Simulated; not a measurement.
In YbS (rock salt type) the Yb atom of the primitive cell, with all its periodic images, is moved by 0.06 Å along [111].

```yaml
crystal:
  lattice:
    - [0.00000, 2.84000, 2.84000]
    - [2.84000, 0.00000, 2.84000]
    - [2.84000, 2.84000, 0.00000]
  atoms:
    - { symbol: Yb, position: [0.00610, 0.00610, 0.00610] }
    - { symbol: S, position: [0.50000, 0.50000, 0.50000] }
```
Lattice in Å, positions in fractions of it.

Method: HSE06, plane waves, PAW datasets (generated soft set 1).

Cutoff 420 eV; exchange singularity: Wigner-Seitz; k-mesh 4×4×4 Γ-centred; Fermi–Dirac smearing of 0.05 eV; no spin polarisation; no spin–orbit coupling.

(1) What force results?

Results:

(1) The force on it along the displacement is -0.2013 eV/Å, a force constant of 3.35 eV/Å².

```csv
atom,Fx (eV/Å),Fy (eV/Å),Fz (eV/Å)
Yb1,-0.1162,-0.1162,-0.1162
S2,0.1162,0.1162,0.1162
```

The k-mesh is modest, so these values aren't fully converged in k.
